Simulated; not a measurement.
Level of theory: DFT PBE, scalar-relativistic, plane waves, PAW. Settings: cutoff 420 eV, Γ-centred meshes spaced at most about 0.3 Å⁻¹ (2π included), Gaussian smearing. No spin polarisation.

All energies are static (0 K, no zero-point motion).

Two forms of Al2GaSb3 were relaxed alike.

A.

```
Al Ga Sb
1.0
     4.38572    0.00000    0.00000
    -2.19286    3.79815    0.00000
     0.00000    0.00000   21.67206
Al Ga Sb
4 2 6
Cartesian
  0.0000 0.0000 3.6162
  0.0000 0.0000 18.0553
  2.1929 1.2660 0.0010
  2.1929 1.2660 7.2301
  0.0000 0.0000 10.8475
  2.1929 1.2660 14.4500
  0.0000 0.0000 6.3203
  0.0000 0.0000 13.5453
  0.0000 0.0000 20.7614
  2.1929 1.2660 2.7051
  2.1929 1.2660 9.9366
  2.1929 1.2660 17.1500
```

B.

```
Al Ga Sb
1.0
    -2.19996    2.19996    9.32994
     2.19996   -2.19996    9.32994
     2.19996    2.19996   -9.32994
Al Ga Sb
2 1 3
Direct
  0.66647 0.66647 0.00000
  0.33353 0.33353 0.00000
  0.00000 0.00000 0.00000
  0.25000 0.75000 0.50000
  0.91677 0.41677 0.50000
  0.58323 0.08323 0.50000
```

Question: Which would you expect to be lower, and how large is the difference?

Answer: B is lower, by 8 meV/atom. A has Al and Ga ordered on wurtzite sites, space group P3m1 (No. 156), 30.1 Å³/atom and a gap of 0.40 eV on its mesh; B has Al and Ga ordered on zinc blende sites, space group I-4m2 (No. 119), 30.1 Å³/atom and a gap of 0.60 eV. In A, Al on its first site has 4 Sb at 2.69–2.70 Å; Ga on its first site is surrounded by 4 Sb at 2.69–2.70 Å; around Sb on its first site lie 4 Al at 2.69–2.70 Å; 9 more sites not described. In B, Al has 4 Sb at 2.69–2.70 Å; around Ga lie 4 Sb at 2.69 Å; Sb on a site of symmetry -4m2 has 4 Al at 2.70 Å; 1 more site not described. Both come from invented guesses.

These runs have no spin–orbit coupling, which can matter for Sb. Kohn–Sham gaps at this level usually fall short of measured ones. The missing spin–orbit coupling can work the other way here. Cells relaxed within their symmetry can be saddle points.
